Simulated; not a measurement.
The cell below belongs to a search over invented structures; it isn't taken from experiment.

Input and command of a plane-wave DFT calculation:

```yaml
crystal:
  lattice:
    - [3.5285677624, 0.0, 0.0]
    - [-1.7642838812, 3.0558293213, 0.0]
    - [0.0, 0.0, 28.2699716991]
  atoms:
    - { symbol: Hf, position: [0.3333333333, 0.6666666667, 0.0] }
    - { symbol: V, position: [0.3333333333, 0.6666666667, 0.25], spin: 2.0 }
    - { symbol: Se, position: [0.0, 0.0, 0.0608682899] }
    - { symbol: Se, position: [0.6666666667, 0.3333333333, 0.1950542505] }
    - { symbol: Se, position: [0.6666666667, 0.3333333333, 0.3049457495] }
    - { symbol: Se, position: [0.0, 0.0, 0.4391317101] }
    - { symbol: Hf, position: [0.3333333333, 0.6666666667, 0.5] }
    - { symbol: V, position: [0.3333333333, 0.6666666667, 0.75], spin: -2.0 }
    - { symbol: Se, position: [0.0, 0.0, 0.5608682899] }
    - { symbol: Se, position: [0.6666666667, 0.3333333333, 0.6950542505] }
    - { symbol: Se, position: [0.6666666667, 0.3333333333, 0.8049457495] }
    - { symbol: Se, position: [0.0, 0.0, 0.9391317101] }
basis:
  ecutwfc: 420
kpoints:
  mp_grid: { grid: [12, 12, 1] }
hamiltonian:
  xc: pbe
scf:
  occupations: { method: gaussian, width: 0.1 }
output:
  forces: true
  stress: true
  eigenvalues: true
  populations: true
magnetization:
  spin_polarized: true
relax:
  adjacent_minimum: "off"
  f_tol: 0.01
  max_steps: 40
  cell: { stress_tol: 0.05 }
```

```bash
dft run input.yaml --threads 1 --pin off --max-ram 2560MiB --backend cpu --events-out ev --progress --plain --runs-dir out
```

Processor: AMD EPYC 7R43 64-Core Processor (Zen 3), 1 thread, on a host shared with other jobs.

**Question.** Estimate time, memory and problem size.

**Answer.** About 6.2 min, peak memory 1.2 GiB. It solves 126 bands at 19 k points (after reduction by symmetry) with about 5909 plane waves (on the last cell), in 25 SCF iterations over 2 ionic steps.
